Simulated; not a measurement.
# Sc on Mg(0001): change of the work function, part 2 of 6

How does Sc on the hcp site change the work function of Mg(0001) as the layer fills?

Plane-wave DFT, PBE, built-in PAW.

So far, work function, upper face (eV): step 2 (the clean slab) 3.74.

## (3) Adsorbate added, k-mesh 4×4×1, coverage 0.111 ML

System of this step: Sc/Mg(0001). The cell holds 37 atoms: 36 Mg and 1 Sc. Its edges and angles: a = 9.630 Å, b = 9.630 Å, c = 28.491 Å, α = 90.0°, β = 90.0°, γ = 60.0°. Vacuum lies along c.

The clean slab as it ended is repeated in the plane and the adsorbate is set on one face; the cell's size fixes the coverage, and the k-mesh shrinks with it to keep the sampling density about even. Adsorbate and upper layers relax, since the dipole depends on the height.

input.yaml reads:

```yaml
crystal:
  lattice:
    - [9.6299999999, 0.0, 0.0]
    - [4.815, 8.3398246384, 0.0]
    - [0.0, 0.0, 28.4909916759]
  atoms:
    - { symbol: Mg, position: [0.2222222222, 0.2222222222, 0.3158893205] }
    - { symbol: Mg, position: [0.0, 0.0, 0.4073750795] }
    - { symbol: Mg, position: [0.2222222222, 0.2222222222, 0.4980789595] }
    - { symbol: Mg, position: [0.0, 0.0, 0.589742572] }
    - { symbol: Mg, position: [0.2222222222, 0.5555555556, 0.3158893205] }
    - { symbol: Mg, position: [0.0, 0.3333333333, 0.4073750795] }
    - { symbol: Mg, position: [0.2222222222, 0.5555555556, 0.4980789595] }
    - { symbol: Mg, position: [0.0, 0.3333333333, 0.589742572] }
    - { symbol: Mg, position: [0.2222222222, 0.8888888889, 0.3158893205] }
    - { symbol: Mg, position: [0.0, 0.6666666667, 0.4073750795] }
    - { symbol: Mg, position: [0.2222222222, 0.8888888889, 0.4980789595] }
    - { symbol: Mg, position: [0.0, 0.6666666667, 0.589742572] }
    - { symbol: Mg, position: [0.5555555556, 0.2222222222, 0.3158893205] }
    - { symbol: Mg, position: [0.3333333333, 0.0, 0.4073750795] }
    - { symbol: Mg, position: [0.5555555556, 0.2222222222, 0.4980789595] }
    - { symbol: Mg, position: [0.3333333333, 0.0, 0.589742572] }
    - { symbol: Mg, position: [0.5555555556, 0.5555555556, 0.3158893205] }
    - { symbol: Mg, position: [0.3333333333, 0.3333333333, 0.4073750795] }
    - { symbol: Mg, position: [0.5555555556, 0.5555555556, 0.4980789595] }
    - { symbol: Mg, position: [0.3333333333, 0.3333333333, 0.589742572] }
    - { symbol: Mg, position: [0.5555555556, 0.8888888889, 0.3158893205] }
    - { symbol: Mg, position: [0.3333333333, 0.6666666667, 0.4073750795] }
    - { symbol: Mg, position: [0.5555555556, 0.8888888889, 0.4980789595] }
    - { symbol: Mg, position: [0.3333333333, 0.6666666667, 0.589742572] }
    - { symbol: Mg, position: [0.8888888889, 0.2222222222, 0.3158893205] }
    - { symbol: Mg, position: [0.6666666667, 0.0, 0.4073750795] }
    - { symbol: Mg, position: [0.8888888889, 0.2222222222, 0.4980789595] }
    - { symbol: Mg, position: [0.6666666667, 0.0, 0.589742572] }
    - { symbol: Mg, position: [0.8888888889, 0.5555555556, 0.3158893205] }
    - { symbol: Mg, position: [0.6666666667, 0.3333333333, 0.4073750795] }
    - { symbol: Mg, position: [0.8888888889, 0.5555555556, 0.4980789595] }
    - { symbol: Mg, position: [0.6666666667, 0.3333333333, 0.589742572] }
    - { symbol: Mg, position: [0.8888888889, 0.8888888889, 0.3158893205] }
    - { symbol: Mg, position: [0.6666666667, 0.6666666667, 0.4073750795] }
    - { symbol: Mg, position: [0.8888888889, 0.8888888889, 0.4980789595] }
    - { symbol: Mg, position: [0.6666666667, 0.6666666667, 0.589742572] }
    - { symbol: Sc, position: [0.2222222222, 0.2222222222, 0.6841106795] }
kpoints:
  mp_grid: { grid: [4, 4, 1] }
hamiltonian:
  xc: pbe
scf:
  occupations: { method: fermi_dirac, width: 0.1 }
  convergence: { dr2_threshold: 1.0e-08 }
efield:
  axis: 3
  dipole_correction: true
  ramp_position: 0.97
  ramp_width: 0.06
relax:
  f_tol: 0.02
  max_steps: 60
  constraints:
    - { sites: [0, 1, 4, 5, 8, 9, 12, 13, 16, 17, 20, 21, 24, 25, 28, 29, 32, 33] }
output:
  bader: true
  write_potential: true
  write_density: true
  volumetric_format: npy
```

On the command line:

```
dft run input.yaml --threads 4 --pin off --max-ram 12288MiB --backend cpu --events-out ev --progress --plain --runs-dir out
```

Numbers of over 12 decimals in the logs are rounded to 6 here.

The program printed:

```text
[...]
Crystal: 37 atoms, lattice volume = 2288.183 Å³
Basis set: ecut = 420 eV, 44705 PW (Γ), exchange–correlation on 144×144×384 points (8 copies of the dense FFT grid, shifted against one another)
Bands: 223, of which v1, the nominal top of the filled ones, is band 186 counted from 1 (185 counted from 0)
Symmetry: 6 space group operations
[...]
k-points: 4 of 16 (time reversal used)
[...]
SCF iter   1: F=—  HF=-71385.015733 eV  |F-HF|=—  |Δ(HF+E_count)|=         —  Δρ=3.60e-3  dr2=3.39e0  ethr=1.77e-3  p=0.237 e·Å  D=1.88e-2 V/Å  ΔV_dip=-0.53 eV  dr2_dipole=1.29e0  V_vac-E_F(+/−)=3.20/3.73 eV  ⟨swp⟩=16.2  Hψ=5323  notcnv=0  defer=6
[...]
SCF iter   9: F=-71384.946121 eV  HF=-71384.946121 eV  |F-HF|=6.33e-9  |Δ(HF+E_count)|=   5.26e-8  Δρ=3.55e-7  dr2=9.45e-9  ethr=2.70e-12  p=0.306 e·Å  D=2.42e-2 V/Å  ΔV_dip=-0.69 eV  dr2_dipole=1.18e-9  V_vac-E_F(+/−)=3.06/3.75 eV  ⟨swp⟩=10.0  Hψ=5123  notcnv=0
SCF 1 converged in 9 iterations: F = -71384.946121 eV  dr2 = 9.45e-9
[...]
relax step   1: F+E_penalty+E_count = -71384.94612118 eV  Δ(F+E_penalty+E_count) = +0.000e0 eV  max|allowed force component| = 9.913e-1 eV/Å  Δτ_max = 0.0000 Å  (9 SCF iters, accepted)
[...]
SCF iter   9: F=-71385.116083 eV  HF=-71385.116083 eV  |F-HF|=2.33e-10  |Δ(HF+E_count)|=   3.51e-8  Δρ=2.01e-7  dr2=1.68e-9  ethr=2.70e-12  p=0.329 e·Å  D=2.60e-2 V/Å  ΔV_dip=-0.74 eV  dr2_dipole=1.04e-10  V_vac-E_F(+/−)=3.00/3.74 eV  ⟨swp⟩=8.8  Hψ=4578  notcnv=0
SCF 2 converged in 9 iterations: F = -71385.116083 eV  dr2 = 1.68e-9
[...]
relax step   2: F+E_penalty+E_count = -71385.11608318 eV  Δ(F+E_penalty+E_count) = -1.700e-1 eV  max|allowed force component| = 6.869e-1 eV/Å  Δτ_max = 0.1949 Å  (9 SCF iters, accepted)
SCF iter   1: F=—  HF=-71385.224932 eV  |F-HF|=—  |Δ(HF+E_count)|=         —  Δρ=2.16e-3  dr2=1.91e-1  ethr=2.60e-4  p=0.329 e·Å  D=2.60e-2 V/Å  ΔV_dip=-0.74 eV  dr2_dipole=1.09e-2  V_vac-E_F(+/−)=3.01/3.75 eV  ⟨swp⟩=5.0  Hψ=1700  notcnv=0
[...]
SCF iter   9: F=-71385.202183 eV  HF=-71385.202183 eV  |F-HF|=1.00e-8  |Δ(HF+E_count)|=   1.27e-8  Δρ=3.63e-7  dr2=8.99e-9  ethr=2.70e-12  p=0.344 e·Å  D=2.72e-2 V/Å  ΔV_dip=-0.78 eV  dr2_dipole=7.69e-10  V_vac-E_F(+/−)=2.97/3.74 eV  ⟨swp⟩=7.0  Hψ=5175  notcnv=0
SCF 3 converged in 9 iterations: F = -71385.202183 eV  dr2 = 8.99e-9
relax step   3: F+E_penalty+E_count = -71385.20218267 eV  Δ(F+E_penalty+E_count) = -8.610e-2 eV  max|allowed force component| = 9.188e-2 eV/Å  Δτ_max = 0.1947 Å  (9 SCF iters, accepted)
[...]
relax step   4: F+E_penalty+E_count = -71385.23119968 eV  Δ(F+E_penalty+E_count) = -2.902e-2 eV  max|allowed force component| = 4.957e-2 eV/Å  Δτ_max = 0.1660 Å  (9 SCF iters, accepted)
SCF iter   1: F=—  HF=-71385.234370 eV  |F-HF|=—  |Δ(HF+E_count)|=         —  Δρ=4.07e-4  dr2=2.47e-2  ethr=1.48e-4  p=0.340 e·Å  D=2.69e-2 V/Å  ΔV_dip=-0.77 eV  dr2_dipole=2.59e-4  V_vac-E_F(+/−)=2.98/3.74 eV  ⟨swp⟩=3.0  Hψ=1477  notcnv=0  defer=2
[...]
SCF iter   8: F=-71385.234018 eV  HF=-71385.234018 eV  |F-HF|=3.71e-9  |Δ(HF+E_count)|=   3.02e-8  Δρ=2.06e-7  dr2=1.93e-9  ethr=2.70e-12  p=0.339 e·Å  D=2.68e-2 V/Å  ΔV_dip=-0.76 eV  dr2_dipole=3.43e-10  V_vac-E_F(+/−)=2.98/3.74 eV  ⟨swp⟩=8.8  Hψ=4485  notcnv=0
SCF 5 converged in 8 iterations: F = -71385.234018 eV  dr2 = 1.93e-9
relax step   5: F+E_penalty+E_count = -71385.23401752 eV  Δ(F+E_penalty+E_count) = -2.818e-3 eV  max|allowed force component| = 8.964e-3 eV/Å  Δτ_max = 0.0282 Å  (8 SCF iters, accepted)
NSCF: frozen V_eff on 4 k-points
[...]
SCF converged after 8 iterations
Free energy (F): -71385.234018 eV
[...]
Internal energy: -71384.517342 eV  (E = F + TS)
E sigma→0 (E₀):  -71384.875680 eV
Entropy (-TS):   -0.716675 eV (-19.370 meV/atom)
Fermi energy:    0.087262 eV
Dipole field:    D = 0.026851 V/Å  (p = 0.339545 e·Å, saw-weighted, corrected)
Work function:   Φ+ = 2.9780 eV   Φ− = 3.7430 eV
[...]
--- Forces (eV/Å), atoms counted from 1 ---
  atom   1  Mg    -0.00000000     0.00000000    -0.03960250
  atom   2  Mg    -0.04370830    -0.02523500     0.03418745
  atom   3  Mg     0.00000000    -0.00000000     0.00114247
  atom   4  Mg     0.00233993     0.00135096     0.00149558
  atom   5  Mg    -0.00047239     0.00087429    -0.02953357
  atom   6  Mg    -0.01950850     0.01126324     0.02445476
  atom   7  Mg     0.00307723    -0.00857429     0.00566264
  atom   8  Mg     0.00234658    -0.00135480    -0.00242287
  atom   9  Mg    -0.00099335    -0.00002805    -0.02953357
  atom  10  Mg     0.00000000     0.05047000     0.03418745
  atom  11  Mg     0.00896416     0.00162219     0.00566264
  atom  12  Mg    -0.00000000    -0.00270192     0.00149558
  atom  13  Mg     0.00052097    -0.00084625    -0.02953357
  atom  14  Mg    -0.00000000    -0.02252648     0.02445476
  atom  15  Mg    -0.00588694     0.00695210     0.00566264
  atom  16  Mg     0.00000000     0.00270960    -0.00242287
  atom  17  Mg    -0.00000000     0.00000000    -0.00872188
  atom  18  Mg     0.01950850     0.01126324     0.02445476
  atom  19  Mg     0.00000000    -0.00000000     0.00039494
  atom  20  Mg    -0.00234658    -0.00135480    -0.00242287
  atom  21  Mg     0.00099335    -0.00002805    -0.02953357
  atom  22  Mg     0.02087194    -0.01205042     0.01497527
  atom  23  Mg    -0.00896416     0.00162219     0.00566264
  atom  24  Mg    -0.00265450     0.00153257    -0.00394530
  atom  25  Mg    -0.00052097    -0.00084625    -0.02953357
  atom  26  Mg     0.04370830    -0.02523500     0.03418745
  atom  27  Mg     0.00588694     0.00695210     0.00566264
  atom  28  Mg    -0.00233993     0.00135096     0.00149558
  atom  29  Mg     0.00047239     0.00087429    -0.02953357
  atom  30  Mg     0.00000000     0.02410084     0.01497527
  atom  31  Mg    -0.00307723    -0.00857429     0.00566264
  atom  32  Mg    -0.00000000    -0.00306515    -0.00394530
  atom  33  Mg     0.00000000    -0.00000000    -0.01072660
  atom  34  Mg    -0.02087194    -0.01205042     0.01497527
  atom  35  Mg    -0.00000000     0.00000000     0.00227143
  atom  36  Mg     0.00265450     0.00153257    -0.00394530
  atom  37  Sc     0.00000000    -0.00000000    -0.00777155
  max |Σ_I F_I| component: 4.61e-6 eV/Å
--- Band table (eV) ---
  k-point 0: bands = [... 182 lower, -0.2188, 0.1852, 0.2952, 0.2952, 0.3339, 0.3838, 0.3838, 0.4238, ... 33 higher]
  k-point 1: bands = [... 182 lower, -0.0997, -0.0543, 0.0676, 0.1069, 0.3223, 0.3258, 0.4095, 0.5188, ... 33 higher]
  k-point 2: bands = [... 182 lower, 0.0554, 0.1063, 0.1295, 0.1682, 0.2121, 0.2152, 0.2316, 0.3158, ... 33 higher]
  k-point 3: bands = [... 182 lower, -0.3828, -0.3492, -0.2780, -0.1245, -0.0080, 0.0749, 0.3664, 0.3965, ... 33 higher]
--- Relaxed structure (5 steps of the walk, 5 accepted, 0 SCFs on fresh bases) ---
  F+E_penalty+E_count = -71385.23401752 eV   max|allowed force component| = 8.964e-3 eV/Å
  atoms:
    - { symbol: Mg, position: [0.222222, 0.222222, 0.315889] }
    - { symbol: Mg, position: [-1.1111125783211256e-11, -1.111112578321126e-11, 0.407375] }
    - { symbol: Mg, position: [0.222222, 0.222222, 0.497134] }
    - { symbol: Mg, position: [0.00302677, 0.00302677, 0.595291] }
    - { symbol: Mg, position: [0.222222, 0.555556, 0.315889] }
    - { symbol: Mg, position: [2.2222224060897133e-11, 0.333333, 0.407375] }
    - { symbol: Mg, position: [0.219967, 0.559113, 0.498048] }
    - { symbol: Mg, position: [-0.00725168, 0.336959, 0.585579] }
    - { symbol: Mg, position: [0.222222, 0.888889, 0.315889] }
    - { symbol: Mg, position: [-1.1111167541599798e-11, 0.666667, 0.407375] }
    - { symbol: Mg, position: [0.219967, 0.887587, 0.498048] }
    - { symbol: Mg, position: [0.00302677, 0.660613, 0.595291] }
    - { symbol: Mg, position: [0.555556, 0.222222, 0.315889] }
    - { symbol: Mg, position: [0.333333, 2.2222210308134434e-11, 0.407375] }
    - { symbol: Mg, position: [0.559113, 0.219967, 0.498048] }
    - { symbol: Mg, position: [0.336959, -0.00725168, 0.585579] }
    - { symbol: Mg, position: [0.555556, 0.555556, 0.315889] }
    - { symbol: Mg, position: [0.333333, 0.333333, 0.407375] }
    - { symbol: Mg, position: [0.555556, 0.555556, 0.499270] }
    - { symbol: Mg, position: [0.336959, 0.336959, 0.585579] }
    - { symbol: Mg, position: [0.555556, 0.888889, 0.315889] }
    - { symbol: Mg, position: [0.333333, 0.666667, 0.407375] }
    - { symbol: Mg, position: [0.559113, 0.887587, 0.498048] }
    - { symbol: Mg, position: [0.332690, 0.666988, 0.591395] }
    - { symbol: Mg, position: [0.888889, 0.222222, 0.315889] }
    - { symbol: Mg, position: [0.666667, -1.111112578321126e-11, 0.407375] }
    - { symbol: Mg, position: [0.887587, 0.219967, 0.498048] }
    - { symbol: Mg, position: [0.660613, 0.00302677, 0.595291] }
    - { symbol: Mg, position: [0.888889, 0.555556, 0.315889] }
    - { symbol: Mg, position: [0.666667, 0.333333, 0.407375] }
    - { symbol: Mg, position: [0.887587, 0.559113, 0.498048] }
    - { symbol: Mg, position: [0.666988, 0.332690, 0.591395] }
    - { symbol: Mg, position: [0.888889, 0.888889, 0.315889] }
    - { symbol: Mg, position: [0.666667, 0.666667, 0.407375] }
    - { symbol: Mg, position: [0.888889, 0.888889, 0.501334] }
    - { symbol: Mg, position: [0.666988, 0.666988, 0.591395] }
    - { symbol: Sc, position: [0.222222, 0.222222, 0.665389] }
--- Bader charges: 37 sites ---
  site symbol  charge [e]  shift [e]
     0     Mg      0.0424     0.0000
     1     Mg     -0.0162     0.0000
     2     Mg     -0.0554     0.0000
     3     Mg      0.1463     0.0000
     4     Mg      0.0289     0.0000
     5     Mg     -0.0220     0.0000
     6     Mg     -0.0495     0.0000
     7     Mg      0.1186     0.0000
     8     Mg      0.0288     0.0000
     9     Mg     -0.0162     0.0000
    10     Mg     -0.0495     0.0000
    11     Mg      0.1463     0.0000
    12     Mg      0.0288     0.0000
    13     Mg     -0.0220     0.0000
    14     Mg     -0.0495     0.0000
    15     Mg      0.1186     0.0000
    16     Mg      0.0424     0.0000
    17     Mg     -0.0220     0.0000
    18     Mg      0.1378     0.0000
    19     Mg      0.1186     0.0000
    20     Mg      0.0289     0.0000
    21     Mg     -0.0205     0.0000
    22     Mg     -0.0495     0.0000
    23     Mg     -0.0425     0.0000
    24     Mg      0.0289     0.0000
    25     Mg     -0.0162     0.0000
    26     Mg     -0.0495     0.0000
    27     Mg      0.1463     0.0000
    28     Mg      0.0288     0.0000
    29     Mg     -0.0205     0.0000
    30     Mg     -0.0495     0.0000
    31     Mg     -0.0425     0.0000
    32     Mg      0.0482     0.0000
    33     Mg     -0.0205     0.0000
    34     Mg     -0.0304     0.0000
    35     Mg     -0.0425     0.0000
    36     Sc     -0.5518     0.0001
  estimated error of the sums over rays = 3.5e-4 e
```

Elapsed: 5.7 min, on 4 threads of Arm Neoverse V2, shared host; peak memory 8.2 GiB.

Step by step:

```
step  energy less that of the first step (eV)  largest force component (eV/Å)
   1                                   0.0000                          0.9913
   2                                  -0.1700                          0.6869
   3                                  -0.2561                          0.0919
   4                                  -0.2851                          0.0496
   5                                  -0.2879                          0.0090
```

Forces are held to the 6 operations that the run works with; a distortion that breaks them can't arise in this run.

The atoms that moved most (Å):

```
atom      dx      dy      dz  length
Sc37   0.000   0.000  -0.533   0.533
Mg28  -0.044   0.025   0.158   0.166
Mg12   0.000  -0.050   0.158   0.166
 Mg4   0.044   0.025   0.158   0.166
Mg16   0.000  -0.060  -0.119   0.133
 Mg8  -0.052   0.030  -0.119   0.133
Mg20   0.052   0.030  -0.119   0.133
Mg35   0.000   0.000   0.093   0.093
```

The relaxed structure:

```cif
data_structure
_symmetry_space_group_name_H-M 'P 1'
_symmetry_Int_Tables_number 1
_cell_length_a 9.6300
_cell_length_b 9.6300
_cell_length_c 28.4910
_cell_angle_alpha 90.000
_cell_angle_beta 90.000
_cell_angle_gamma 60.000
_cell_volume 2288.18
loop_
_atom_site_label
_atom_site_type_symbol
_atom_site_fract_x
_atom_site_fract_y
_atom_site_fract_z
_atom_site_occupancy
Mg1 Mg 0.22222 0.22222 0.31589 1
Mg2 Mg 0.00000 0.00000 0.40738 1
Mg3 Mg 0.22222 0.22222 0.49713 1
Mg4 Mg 0.00303 0.00303 0.59529 1
Mg5 Mg 0.22222 0.55556 0.31589 1
Mg6 Mg 0.00000 0.33333 0.40738 1
Mg7 Mg 0.21997 0.55911 0.49805 1
Mg8 Mg 0.99275 0.33696 0.58558 1
Mg9 Mg 0.22222 0.88889 0.31589 1
Mg10 Mg 0.00000 0.66667 0.40738 1
Mg11 Mg 0.21997 0.88759 0.49805 1
Mg12 Mg 0.00303 0.66061 0.59529 1
Mg13 Mg 0.55556 0.22222 0.31589 1
Mg14 Mg 0.33333 0.00000 0.40738 1
Mg15 Mg 0.55911 0.21997 0.49805 1
Mg16 Mg 0.33696 0.99275 0.58558 1
Mg17 Mg 0.55556 0.55556 0.31589 1
Mg18 Mg 0.33333 0.33333 0.40738 1
Mg19 Mg 0.55556 0.55556 0.49927 1
Mg20 Mg 0.33696 0.33696 0.58558 1
Mg21 Mg 0.55556 0.88889 0.31589 1
Mg22 Mg 0.33333 0.66667 0.40738 1
Mg23 Mg 0.55911 0.88759 0.49805 1
Mg24 Mg 0.33269 0.66699 0.59140 1
Mg25 Mg 0.88889 0.22222 0.31589 1
Mg26 Mg 0.66667 0.00000 0.40738 1
Mg27 Mg 0.88759 0.21997 0.49805 1
Mg28 Mg 0.66061 0.00303 0.59529 1
Mg29 Mg 0.88889 0.55556 0.31589 1
Mg30 Mg 0.66667 0.33333 0.40738 1
Mg31 Mg 0.88759 0.55911 0.49805 1
Mg32 Mg 0.66699 0.33269 0.59140 1
Mg33 Mg 0.88889 0.88889 0.31589 1
Mg34 Mg 0.66667 0.66667 0.40738 1
Mg35 Mg 0.88889 0.88889 0.50133 1
Mg36 Mg 0.66699 0.66699 0.59140 1
Sc37 Sc 0.22222 0.22222 0.66539 1
```

This step gave:

| Item | Value |
| --- | --- |
| energy at zero smearing | -71384.8757 eV |
| work function, upper face | 2.978 eV |
| work function, lower face | 3.743 eV |
| dipole along the normal | 0.3395 e·Å |
| step between the vacuum levels | -0.7650 eV |

Running mean over 2.60652 Å of the planar mean; the ramp of the sawtooth is left out. Table of electron's electrostatic potential energy less the Fermi level by z:

```
z (Å)  electron's electrostatic potential energy less the Fermi level (eV)
  3.5                                                                 3.74
  4.0                                                                 3.74
  4.5                                                                 3.74
  5.0                                                                 3.73
  5.5                                                                 3.69
  6.0                                                                 3.60
  6.5                                                                 3.31
  7.0                                                                 2.56
  7.5                                                                0.655
  8.0                                                                -2.11
  8.5                                                                -3.59
  9.0                                                                -4.02
  9.5                                                                -4.07
 10.0                                                                -4.04
 10.5                                                                -4.02
 11.0                                                                -4.02
 11.5                                                                -4.01
 12.0                                                                -4.02
 12.5                                                                -4.05
 13.0                                                                -4.07
 13.5                                                                -4.03
 14.0                                                                -4.02
 14.5                                                                -4.01
 15.0                                                                -3.99
 15.5                                                                -3.90
 16.0                                                                -3.92
 16.5                                                                -4.02
 17.0                                                                -3.98
 17.5                                                                -3.58
 18.0                                                                -1.99
 18.5                                                                0.327
 19.0                                                                 1.54
 19.5                                                                 1.97
 20.0                                                                 2.26
 20.5                                                                 2.59
 21.0                                                                 2.82
 21.5                                                                 2.92
 22.0                                                                 2.95
 22.5                                                                 2.97
 23.0                                                                 2.97
 23.5                                                                 2.98
 24.0                                                                 2.98
 24.5                                                                 2.98
 25.0                                                                 2.98
```

The relaxation took 5 steps and lowered the energy by 0.29 eV; the largest force on the free atoms ends at 0.0090 eV/Å.

The covered face has 2.98 eV, -0.76 eV against the clean one; the bare back face has moved by +0.00 eV, a measure of how thin the slab is.

(Part 2 of 6 ends here.)

[Logs are printed without paths, hosts, clocks, repeated set-up lines and the standing remarks that a program may print on its own settings, such as how far it seeks lower states.]

[Hosts, paths, dates, database ids (printed as entryN), source tags and the programs' standing remarks are cut or masked in the printed files.]

[Maps of the electrostatic potential energy from the program leave out the sawtooth potential of an applied field or a dipole correction, so their vacuum need not be flat; planar profiles and work functions include it.]
